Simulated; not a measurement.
Equation of state of lanthanum, dhcp

Method: DFT, PBEsol, plane waves (420 eV) with PAW, scalar-relativistic. (PAW data from PBE, frozen cores regenerated.)

The cell is scaled uniformly from the relaxed one, with fractional coordinates and shape fixed. Energies are extrapolated to zero smearing, pressures are those at the given smearing. Magnetic state: spin not included.

| V (Å³/atom) | E − E₀ (meV/atom) | P (GPa) |
| --- | --- | --- |
| 30.090 | 41.6 | 3.90 |
| 31.458 | 16.2 | 2.36 |
| 32.826 | 3.0 | 1.04 |
| 34.194 | 0.2 | -0.09 |
| 35.561 | 6.3 | -1.06 |
| 36.929 | 20.1 | -1.91 |
| 38.297 | 40.6 | -2.66 |

Q: Fit a third-order Birch-Murnaghan equation.

A: V₀ = 33.91 Å³/atom, B₀ = 27 GPa, B₀′ = 2.7.

Time and hardware: 7 timed runs behind this (PBEsol equation of state; inputs of 4 atoms) took 3.3 to 6.6 s of wall time each (median 4 s), on 4 threads (processor not recorded). The program was a development build.
